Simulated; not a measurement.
**Structure relaxation of Be₃Tl**

Level of theory: DFT PBE, scalar-relativistic, plane waves, PAW. Cutoff 420 eV, Γ-centred k mesh, Gaussian smearing, no spin polarisation in the final step.

Be₃Tl was placed on the BiF3 (D0_3) structure type (Fm-3m, No. 225), with Tl in place of Bi, Be in place of F, at a guessed volume.

```xyz
4
Lattice="0.0000 3.0937 3.0937 3.0937 0.0000 3.0937 3.0937 3.0937 0.0000" Properties=species:S:1:pos:R:3 pbc="T T T"
Be    3.0937    3.0937    3.0937
Be    1.5469    1.5469    1.5469
Be    4.6406    4.6406    4.6406
Tl    0.0000    0.0000    0.0000
```

Cell and atoms relax at zero pressure; the relaxation can't lower the symmetry of the start. After a coarse first stage the cell is made exact in the group found at 0.06 Å.

Energies over the elements count from the elements' standard structures at the same level, with no empirical corrections.

**Question.** Which crystal results?

**Answer.** It keeps Fm-3m (No. 225). The result has the BiF3 (D0_3) structure. Conventional cell: a = 5.998 Å. Be on Wyckoff site b (1 atom of the primitive cell) has 8 Be at 2.60 Å and 6 Tl at 3.00 Å; around Be on Wyckoff site c (2 atoms of the primitive cell) lie 4 Be at 2.60 Å, 4 Tl at 2.60 Å and 6 Be at 3.00 Å; Tl has 8 Be at 2.60 Å and 6 Be at 3.00 Å.

```
Be Tl
1.0
     0.00000    2.99885    2.99885
     2.99885    0.00000    2.99885
     2.99885    2.99885    0.00000
Be Tl
3 1
Direct
  0.50000 0.50000 0.50000
  0.25000 0.25000 0.25000
  0.75000 0.75000 0.75000
  0.00000 0.00000 0.00000
```

**Question.** What are its volume, energy, density and gap?

**Answer.** The volume per atom is 13.48 Å³. The density is 7.12 g/cm³. The energy over the elements is 0.92 eV/atom and the gap on the 14×14×14 mesh is 0 eV (a metal).

The final run used a 14×14×14 mesh on its 4-atom cell and 0.10 eV smearing. For metals, differences of a few meV/atom aren't resolved. Spin–orbit coupling is left out. Symmetry constrained the relaxation, so the result can be a saddle point. The steps took of the order of 30 core-seconds in all.

Cost: 3 runs of about 0.58 core-minutes in all, on AMD EPYC 7R43 (Zen 3) (shared hosts).